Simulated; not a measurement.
Level of theory: DFT PBE, scalar-relativistic, plane waves, PAW. All cells share a 420 eV cutoff and Γ-centred k meshes spaced at most about 0.3 Å⁻¹ (about 0.25 or finer for metals, 2π included). Spin is collinear.

These are static total energies at zero pressure.

Question: Order these relaxed structures of V₂Te₆Mo by energy, lowest first, with the energy over the lowest of them.
A. (opposed moments near 1.0 μB) Space group P-6m2 (No. 187), hexagonal, a = 3.586 Å, c = 25.372 Å. V is surrounded by 6 Te at 2.72 Å; around Te on its first site lie 3 V at 2.72 Å; Te on its second site has 3 Mo at 2.74 Å; around Mo lie 6 Te at 2.74 Å; 1 more site not described.
B. (opposed, unequal moments (V +0.8, Mo -0.7 μB)) Space group R-3 (No. 148), trigonal, a = 6.182 Å, c = 23.319 Å. V has 6 Te at 2.71 Å; around Te lie 2 V at 2.71 Å and 1 Mo at 2.75 Å; around Mo lie 6 Te at 2.75 Å.

Answer: A (0 meV/atom), B (50 meV/atom). Counting Te atoms around Mo and V (those within 1.25 times the shortest such distance or 1.15 times the sum of covalent radii, 1.27 where that leaves under three): A has V 6, Mo 6; B has V 6, Mo 6. Both come from invented guesses.

No dispersion correction is applied, so the spacing and binding between layers, chains or molecules are poorly described (P-6m2, R-3), and this can change margins and order among such cells. Spin–orbit coupling, which can matter for Te, is left out. The magnetic state reached may not be the lowest. Cells relaxed within their symmetry can be saddle points. Some structure types and database cells were kept out of the candidates from the start, so a known form may be missing.
